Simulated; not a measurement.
**Which functional gives which lattice for GdSi?**

Starting cell:

```yaml
crystal:
  lattice:
    - [7.97199, 0.00000, 0.00000]
    - [0.00000, 3.86804, 0.00000]
    - [0.00000, 0.00000, 5.73880]
  atoms:
    - { symbol: Gd, position: [0.81964, 0.25000, 0.11524] }
    - { symbol: Gd, position: [0.31964, 0.25000, 0.38476] }
    - { symbol: Gd, position: [0.18036, 0.75000, 0.88476] }
    - { symbol: Gd, position: [0.68036, 0.75000, 0.61524] }
    - { symbol: Si, position: [0.96316, 0.25000, 0.62611] }
    - { symbol: Si, position: [0.46316, 0.25000, 0.87389] }
    - { symbol: Si, position: [0.03684, 0.75000, 0.37389] }
    - { symbol: Si, position: [0.53684, 0.75000, 0.12611] }
```

Plane waves and PAW, scalar-relativistic (no spin–orbit coupling), 4×6×4 k-mesh. Spin-polarised, started with antiparallel moments of up to 7.8 μB. In the setting of the table the starting cell (space group Pnma) has 7.972 × 3.868 × 5.739 Å. Each functional was followed to zero pressure with shape and atoms relaxed, then fitted over four more volumes within ±4 % of it.

Question: What cell, stiffness and gap does each give?

Answer: 
```csv
functional,V0 (Å³/atom),cell,B0 (GPa),B′ from the pressures,gap on the mesh,largest moment in an atom's sphere (μB),cutoff (eV)
PBE + D3(BJ) +U (Gd: 6.0 eV),21.60,7.915 × 3.834 × 5.694 Å,93,4.1,zero (metallic on this mesh),"7.09, antiparallel",420
revPBE +U (Gd: 6.0 eV),22.83,8.056 × 3.907 × 5.804 Å,82,4.2,zero (metallic on this mesh),"7.10, antiparallel",420
```

The volumes span 5.7 %, from PBE + D3(BJ) +U (Gd: 6.0 eV) to revPBE +U (Gd: 6.0 eV); the larger cell is the softer one (82 against 93 GPa). Pairwise dispersion terms leave out the screening by a metal's electrons, and so tend to pull metals in too far. Of 3 runs of this kind 1 is left out: 1 is in doubt (a loose fit, a gap or moment that comes and goes along the fit, no cell at zero pressure, a state that may not be the lowest or a known fault).

Caveats: filled bands differ between k-points; not tested for a lower state; one pattern of opposed moments was run, and the real order may differ; state of the open shells carried from another run; the cell was built on a prototype listed for this compound, which may not be its ambient form.

Points behind the fit for revPBE +U (Gd: 6.0 eV):

```csv
V (Å³/atom),E − Emin (meV/atom),P (GPa)
21.921,9.98,3.64
22.377,2.40,1.72
22.834,0.00,0.00
23.291,2.26,-1.56
23.747,8.73,-2.96
```

Run times: 15 of the runs behind this (inputs of 8 atoms) took 13 s to 3.3 min of wall time each (median 71 s), on 8 threads of Arm Neoverse V2. For example: PBE+U single point (2 runs), 13 to 16 s each; revPBE+U fixed-volume relaxation (6 runs), 28 to 77 s each; PBE+U fixed-volume relaxation, 3.3 min. Launch command: `dft run input.yaml --threads 8 --pin off --max-ram 12288MiB --backend cpu --events-out ev --progress --plain --runs-dir out`. The times give a sense of scale, and aren't a controlled comparison. The hosts were shared with other jobs. The program was a development build.
